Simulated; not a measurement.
input.yaml

```yaml
crystal:
  lattice:
    - [-2.8228001837, 2.8225155128, 1.199627289]
    - [2.8225155128, -2.8228001837, 1.199627289]
    - [1.6121053894, 1.6121053894, -1.2001486642]
  atoms:
    - { symbol: Mn, position: [0.9999867993, 1.32007e-05, 1.0], spin: 0.519, spin_axis: [0, 0, 1] }
    - { symbol: Mn, position: [0.7500132007, 0.2499867993, 0.5], spin: 0.519, spin_axis: [0, 0, 1] }
hamiltonian:
  xc: pbe
  pseudopotentials:
    kind: paw_fr
    paw:
      Mn: "pseudopotentials/Mn.paw"
basis:
  ecutwfc: 420
  fft_grid_basis: typed
kpoints:
  mp_grid: { grid: [15, 15, 14], shift: [0, 0, 0] }
magnetization:
  noncollinear: true
  spin_orbit: true
scf:
  occupations: { method: fermi_dirac, width: 0.05 }
output:
  write_density: true
  write_potential: true
  elf: true
  volumetric_format: npy
```

Terminal output

```
Engine: dft, x86_64-unknown-linux-gnu
Pseudopotentials: kind: paw_fr
Pseudopotential: Mn, paw_fr, valence charge 15, recommended cutoff 420 eV (normal) 
Functional definition: PBE
  parameter kappa = 0.804
  parameter beta = 0.06672455060314922
  exchange = pbe_x(kappa = kappa, mu = beta*pi^2/3)
  correlation = pbe_c(beta = beta)
Crystal: 2 atoms, lattice volume = 21.833 Å³
Basis set: ecut = 420 eV, 427 PW (Γ)
Bands: 38, of which v1, the nominal top of the filled ones, is band 30 counted from 1 (29 counted from 0)
Symmetry: 2 space group operations + 2 with time reversal
Magnetic group: BNS 15.89 (UNI 96), of the structure as read, at distance tolerance 2.8e-5 Å
k-points: 848 of 3150 (time reversal used)
Projection manifold: j_resolved (fully-relativistic pseudo-atomic orbitals)
Non-local potential: Mn, projectors of the file, l = 0: 3, l = 1: 4, l = 2: 6, l = 3: 2
PAW form: soft (Blöchl's): semilocal exchange-correlation on the pseudo side does not see the compensation charge
PAW one-centre angular grid: Mn, 590 points (default); XC on 64 Gauss nodes
Initial density: superposition of atomic densities (chi_scale 0.1, normalization cell)
Starting moments: Σ|m| = 1.038 μB on 2 of 2 sites
Initial wavefunctions: pseudopotential atomic-orbital guess
Functional: x = pbe(κ = 0.804, μ = 0.2195149727645171), c = pbe(β = 0.06672455060314922)
SCF iter   1: F=—  HF=-7798.271463 eV  |F-HF|=—  |Δ(HF+E_count)|=         —  Δρ=1.23e-1  dr2=2.22e0  dr2_m=2.78e-2  ethr=3.10e-3  |M|=7.95e-1 ∫|m|=7.96e-1 μB  |m|>n=0.0e0 m-floor=0.0e0 τ_xc=4.2e-16 mc-row=0.0e0  β_m=0.30  ⟨swp⟩=8.0  Hψ=158168  notcnv=0  defer=3
SCF iter   2: F=—  HF=-7797.779816 eV  |F-HF|=—  |Δ(HF+E_count)|=   4.92e-1  Δρ=5.36e-2  dr2=4.34e-1  dr2_m=9.68e-3  ethr=3.10e-3  |M|=8.11e-1 ∫|m|=8.14e-1 μB  |m|>n=0.0e0 m-floor=0.0e0 τ_xc=4.4e-5 mc-row=0.0e0  β_m=0.30  ⟨swp⟩=2.9  Hψ=58933  notcnv=0  defer=300
SCF iter   3: F=—  HF=-7797.663015 eV  |F-HF|=—  |Δ(HF+E_count)|=   1.17e-1  Δρ=1.62e-2  dr2=1.73e-2  dr2_m=3.20e-3  ethr=1.45e-3  |M|=8.30e-1 ∫|m|=8.35e-1 μB  |m|>n=0.0e0 m-floor=0.0e0 τ_xc=7.5e-5 mc-row=0.0e0  β_m=0.30  ⟨swp⟩=2.3  Hψ=50275  notcnv=0  defer=297
SCF iter   4: F=—  HF=-7797.665746 eV  |F-HF|=—  |Δ(HF+E_count)|=   2.73e-3  Δρ=6.41e-3  dr2=1.89e-4  dr2_m=2.06e-3  ethr=5.75e-5  |M|=8.25e-1 ∫|m|=8.33e-1 μB  |m|>n=0.0e0 m-floor=0.0e0 τ_xc=1.0e-4 mc-row=0.0e0  β_m=0.30  ⟨swp⟩=3.0  Hψ=71706  notcnv=0  defer=232
SCF iter   5: F=—  HF=-7797.668852 eV  |F-HF|=—  |Δ(HF+E_count)|=   3.11e-3  Δρ=4.84e-3  dr2=6.40e-4  dr2_m=1.17e-3  ethr=6.31e-7  |M|=8.26e-1 ∫|m|=8.35e-1 μB  |m|>n=0.0e0 m-floor=0.0e0 τ_xc=1.2e-4 mc-row=0.0e0  β_m=1.00  ⟨swp⟩=2.2  Hψ=59233  notcnv=0  defer=232
SCF iter   6: F=—  HF=-7797.671285 eV  |F-HF|=—  |Δ(HF+E_count)|=   2.43e-3  Δρ=1.55e-3  dr2=1.63e-4  dr2_m=1.21e-4  ethr=6.31e-7  |M|=8.26e-1 ∫|m|=8.41e-1 μB  |m|>n=0.0e0 m-floor=0.0e0 τ_xc=1.3e-4 mc-row=0.0e0  β_m=1.00  ⟨swp⟩=2.0  Hψ=62021  notcnv=0  defer=231
SCF iter   7: F=—  HF=-7797.671679 eV  |F-HF|=—  |Δ(HF+E_count)|=   3.94e-4  Δρ=9.49e-4  dr2=1.51e-6  dr2_m=4.55e-5  ethr=5.44e-7  |M|=8.31e-1 ∫|m|=8.47e-1 μB  |m|>n=0.0e0 m-floor=0.0e0 τ_xc=1.5e-4 mc-row=0.0e0  β_m=1.00  ⟨swp⟩=2.0  Hψ=56064  notcnv=0  defer=221
SCF iter   8: F=—  HF=-7797.671915 eV  |F-HF|=—  |Δ(HF+E_count)|=   2.37e-4  Δρ=7.88e-4  dr2=6.65e-6  dr2_m=3.14e-5  ethr=5.02e-9  |M|=8.37e-1 ∫|m|=8.53e-1 μB  |m|>n=0.0e0 m-floor=0.0e0 τ_xc=1.7e-4 mc-row=0.0e0  β_m=1.00  ⟨swp⟩=2.4  Hψ=60703  notcnv=0  defer=221
SCF iter   9: F=—  HF=-7797.672126 eV  |F-HF|=—  |Δ(HF+E_count)|=   2.11e-4  Δρ=7.50e-4  dr2=3.36e-6  dr2_m=2.85e-5  ethr=5.02e-9  |M|=8.43e-1 ∫|m|=8.59e-1 μB  |m|>n=0.0e0 m-floor=0.0e0 τ_xc=1.9e-4 mc-row=0.0e0  β_m=1.00  ⟨swp⟩=2.2  Hψ=59354  notcnv=0  defer=219
SCF iter  10: F=—  HF=-7797.672271 eV  |F-HF|=—  |Δ(HF+E_count)|=   1.45e-4  Δρ=7.43e-4  dr2=4.25e-6  dr2_m=2.79e-5  ethr=5.02e-9  |M|=8.48e-1 ∫|m|=8.65e-1 μB  |m|>n=0.0e0 m-floor=0.0e0 τ_xc=2.0e-4 mc-row=0.0e0  β_m=1.00  ⟨swp⟩=2.1  Hψ=58064  notcnv=0  defer=216
SCF iter  11: F=—  HF=-7797.672392 eV  |F-HF|=—  |Δ(HF+E_count)|=   1.21e-4  Δρ=7.38e-4  dr2=2.92e-6  dr2_m=2.75e-5  ethr=5.02e-9  |M|=8.54e-1 ∫|m|=8.71e-1 μB  |m|>n=0.0e0 m-floor=0.0e0 τ_xc=2.1e-4 mc-row=0.0e0  β_m=1.00  ⟨swp⟩=2.1  Hψ=59260  notcnv=0  defer=210
SCF iter  12: F=—  HF=-7797.672474 eV  |F-HF|=—  |Δ(HF+E_count)|=   8.14e-5  Δρ=7.22e-4  dr2=2.61e-6  dr2_m=2.62e-5  ethr=5.02e-9  |M|=8.60e-1 ∫|m|=8.77e-1 μB  |m|>n=0.0e0 m-floor=0.0e0 τ_xc=2.3e-4 mc-row=0.0e0  β_m=1.00  ⟨swp⟩=2.0  Hψ=55351  notcnv=0  defer=206
SCF iter  13: F=—  HF=-7797.672537 eV  |F-HF|=—  |Δ(HF+E_count)|=   6.32e-5  Δρ=6.68e-4  dr2=5.56e-7  dr2_m=2.25e-5  ethr=5.02e-9  |M|=8.65e-1 ∫|m|=8.82e-1 μB  |m|>n=0.0e0 m-floor=0.0e0 τ_xc=2.4e-4 mc-row=0.0e0  β_m=1.00  ⟨swp⟩=2.2  Hψ=58850  notcnv=0  defer=201
SCF iter  14: F=—  HF=-7797.672591 eV  |F-HF|=—  |Δ(HF+E_count)|=   5.37e-5  Δρ=7.02e-4  dr2=3.62e-7  dr2_m=2.48e-5  ethr=1.85e-9  |M|=8.71e-1 ∫|m|=8.88e-1 μB  |m|>n=0.0e0 m-floor=0.0e0 τ_xc=2.5e-4 mc-row=0.0e0  β_m=1.00  ⟨swp⟩=2.3  Hψ=58327  notcnv=0  defer=195
SCF iter  15: F=—  HF=-7797.672634 eV  |F-HF|=—  |Δ(HF+E_count)|=   4.33e-5  Δρ=6.71e-4  dr2=2.48e-9  dr2_m=2.26e-5  ethr=3.33e-10  |M|=8.76e-1 ∫|m|=8.93e-1 μB  |m|>n=0.0e0 m-floor=0.0e0 τ_xc=2.6e-4 mc-row=0.0e0  β_m=1.00  ⟨swp⟩=3.5  Hψ=116521  notcnv=0
SCF iter  16: F=—  HF=-7797.672673 eV  |F-HF|=—  |Δ(HF+E_count)|=   3.86e-5  Δρ=6.67e-4  dr2=8.04e-8  dr2_m=2.23e-5  ethr=8.27e-12  |M|=8.81e-1 ∫|m|=8.99e-1 μB  |m|>n=0.0e0 m-floor=0.0e0 τ_xc=2.6e-4 mc-row=0.0e0  β_m=1.00  ⟨swp⟩=5.3  Hψ=134617  notcnv=0
SCF iter  17: F=—  HF=-7797.672706 eV  |F-HF|=—  |Δ(HF+E_count)|=   3.39e-5  Δρ=6.49e-4  dr2=3.41e-8  dr2_m=2.11e-5  ethr=8.27e-12  |M|=8.86e-1 ∫|m|=9.04e-1 μB  |m|>n=0.0e0 m-floor=0.0e0 τ_xc=2.7e-4 mc-row=0.0e0  β_m=1.00  ⟨swp⟩=5.3  Hψ=133095  notcnv=0
SCF iter  18: F=—  HF=-7797.672737 eV  |F-HF|=—  |Δ(HF+E_count)|=   3.09e-5  Δρ=6.32e-4  dr2=5.62e-9  dr2_m=2.00e-5  ethr=8.27e-12  |M|=8.91e-1 ∫|m|=9.09e-1 μB  |m|>n=0.0e0 m-floor=0.0e0 τ_xc=2.8e-4 mc-row=0.0e0  β_m=1.00  ⟨swp⟩=5.3  Hψ=132395  notcnv=0
SCF iter  19: F=—  HF=-7797.672766 eV  |F-HF|=—  |Δ(HF+E_count)|=   2.84e-5  Δρ=6.21e-4  dr2=5.89e-8  dr2_m=1.93e-5  ethr=8.27e-12  |M|=8.96e-1 ∫|m|=9.14e-1 μB  |m|>n=0.0e0 m-floor=0.0e0 τ_xc=2.8e-4 mc-row=0.0e0  β_m=1.00  ⟨swp⟩=5.2  Hψ=131438  notcnv=0
SCF iter  20: F=—  HF=-7797.672792 eV  |F-HF|=—  |Δ(HF+E_count)|=   2.61e-5  Δρ=6.02e-4  dr2=3.02e-8  dr2_m=1.82e-5  ethr=8.27e-12  |M|=9.01e-1 ∫|m|=9.19e-1 μB  |m|>n=0.0e0 m-floor=0.0e0 τ_xc=2.9e-4 mc-row=0.0e0  β_m=0.30  ⟨swp⟩=5.2  Hψ=131827  notcnv=0
Mixer restart at iter 20: flushing history
spin-set hold released at iteration 20 (site moments' squared step at or under half its running peak, from the soft ceiling on): the magnetisation degrees of freedom join the quasi-Newton model from the next iteration; the mixer history was flushed
SCF iter  21: F=—  HF=-7797.672831 eV  |F-HF|=—  |Δ(HF+E_count)|=   3.88e-5  Δρ=9.02e-4  dr2=1.23e-7  dr2_m=4.07e-5  ethr=8.27e-12  |M|=9.05e-1 ∫|m|=9.23e-1 μB  |m|>n=0.0e0 m-floor=0.0e0 τ_xc=2.9e-4 mc-row=0.0e0  β_m=0.65  ⟨swp⟩=5.3  Hψ=132804  notcnv=0
SCF iter  22: F=—  HF=-7797.672880 eV  |F-HF|=—  |Δ(HF+E_count)|=   4.90e-5  Δρ=1.31e-3  dr2=2.60e-7  dr2_m=8.54e-5  ethr=8.27e-12  |M|=9.12e-1 ∫|m|=9.30e-1 μB  |m|>n=0.0e0 m-floor=0.0e0 τ_xc=3.0e-4 mc-row=0.0e0  β_m=0.51  ⟨swp⟩=3.7  Hψ=90570  notcnv=0
SCF iter  23: F=-7797.672950 eV  HF=-7797.672927 eV  |F-HF|=2.22e-5  |Δ(HF+E_count)|=   4.78e-5  Δρ=1.40e-3  dr2=1.56e-7  dr2_m=9.78e-5  ethr=8.27e-12  |M|=9.22e-1 ∫|m|=9.41e-1 μB  |m|>n=0.0e0 m-floor=0.0e0 τ_xc=3.2e-4 mc-row=0.0e0  β_m=0.06  ⟨swp⟩=3.7  Hψ=91020  notcnv=0
SCF iter  24: F=-7797.672961 eV  HF=-7797.672913 eV  |F-HF|=4.78e-5  |Δ(HF+E_count)|=   1.41e-5  Δρ=5.21e-4  dr2=2.09e-8  dr2_m=1.36e-5  ethr=8.27e-12  |M|=9.26e-1 ∫|m|=9.44e-1 μB  |m|>n=0.0e0 m-floor=0.0e0 τ_xc=3.2e-4 mc-row=0.0e0  β_m=0.12  ⟨swp⟩=6.0  Hψ=135196  notcnv=0
SCF iter  25: F=-7797.673038 eV  HF=-7797.673025 eV  |F-HF|=1.33e-5  |Δ(HF+E_count)|=   1.12e-4  Δρ=4.00e-4  dr2=1.05e-5  dr2_m=8.00e-6  ethr=8.27e-12  |M|=9.51e-1 ∫|m|=9.70e-1 μB  |m|>n=0.0e0 m-floor=0.0e0 τ_xc=3.4e-4 mc-row=0.0e0  β_m=0.40  ⟨swp⟩=7.7  Hψ=165493  notcnv=0
SCF iter  26: F=-7797.673144 eV  HF=-7797.673142 eV  |F-HF|=2.04e-6  |Δ(HF+E_count)|=   1.17e-4  Δρ=2.38e-4  dr2=1.64e-6  dr2_m=2.87e-6  ethr=8.27e-12  |M|=1.00e0 ∫|m|=1.02e0 μB  |m|>n=0.0e0 m-floor=0.0e0 τ_xc=3.8e-4 mc-row=0.0e0  β_m=0.88  ⟨swp⟩=5.2  Hψ=122247  notcnv=0
```

The run was cut off at its time limit.

Run time: the run behind this (2 atoms in its input) was stopped at its time limit after 17 min of wall time on one thread of Intel Xeon Platinum 8259CL (Skylake/Cascade Lake). Command: `dft run input.yaml --threads 1 --pin off --max-ram 3584MiB --backend cpu --events-out ev --progress --plain --runs-dir out`. The host was shared with other jobs. The program was a development build.
